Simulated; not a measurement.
Relaxed sheet of Y2CF2 (a trial structure of the M2XT2 fcc type), cell area A = 10.940 Å²:

```xyz
5
Lattice="3.5543 0.0000 0.0000 -1.7771 3.0781 0.0000 0.0000 0.0000 34.0000" Properties=species:S:1:pos:R:3 pbc="T T F"
Y     0.0000    2.0520   18.3708
Y     1.7771    1.0260   15.6292
C     0.0000    0.0000   17.0000
F     1.7771    1.0260   19.5462
F     0.0000    2.0520   14.4538
```

All numbers below come from DFT PBE+D3(BJ), scalar-relativistic, plane waves, PAW. Cutoff 420 eV; k points 9×9×1 on the computed 5-atom cell (Γ-centred); Gaussian smearing, width 0.02 eV; no spin polarisation. The sheet is isolated along c (Coulomb cut-off).

Under biaxial strain, atoms relaxed, stress positive in compression; ΔE is the free energy at this smearing, of which the stress is the derivative:

```csv
strain (%),σxx (N/m),σyy (N/m),ΔE (meV/cell),thickness (Å)
-2,3.940,3.940,51.76,5.179
+2,-3.429,-3.429,48.69,5.012
```

Q: Which in-plane elastic constants follow from the stresses?

A: With εxx = εyy = ε the tension along x is (C11 + C12)ε. The central difference gives C11 + C12 = (3.940 − (-3.429))/0.04 = 184.2 N/m and C22 + C12 = 184.2 N/m. The layer modulus for a change of area, (C11 + C22 + 2C12)/4, is 92.1 N/m.

Q: Do the energies agree?

A: The second difference [ΔE(−ε) + ΔE(+ε)]/(A·ε²) = (51.76 + 48.69) meV/(10.940 Å² × 0.0004) × 16.02 N/m per eV/Å² = 367.7 N/m should equal C11 + C22 + 2C12 = 368.4 N/m; they differ by 0.2 %, so the two routes agree. The stress in compression and in tension differ in size because of the third-order constants.

Q: The unstrained thickness between the outer atoms is 5.092 Å. How does it respond?

A: d ln t/dε = (5.012 − 5.179)/(5.092 × 0.04) = -0.82: the sheet thins as it is stretched, as its bonds turn towards the plane.

The sheet resists a uniform change of area with a layer modulus of 92.1 N/m, and it is stiffer in compression than in tension, as expected when short-range repulsion between ion cores rises faster than the attraction falls off. Formal charges balance as Y(III), carbide and fluoride, so the stiffness probably comes from strongly polar Y–C and Y–F bonds, with some covalent mixing of C 2p and Y 4d.

The thinning is not bond rotation alone. With the Y–C and Y–F lengths held fixed, the relaxed geometry would require a much stronger response than -0.82. The bonds must therefore also lengthen as the sheet is stretched, and the elastic energy is shared between bond stretching and changes of bond angle.

Equal biaxial strain gives only the sum of C11 and C12, so Young's modulus, the in-plane Poisson ratio and the resistance to shear remain undetermined, and the positive layer modulus shows stability only against a uniform change of area.

Wall times with 5 atoms in the input, where recorded: PBE+D3(BJ) relaxation (5 runs), 51 to 66 s each; PBE+D3(BJ) cell relaxation, 58 s. They ran on one thread (processor not recorded). The times give a sense of scale, and aren't a controlled comparison. The program was a development build.
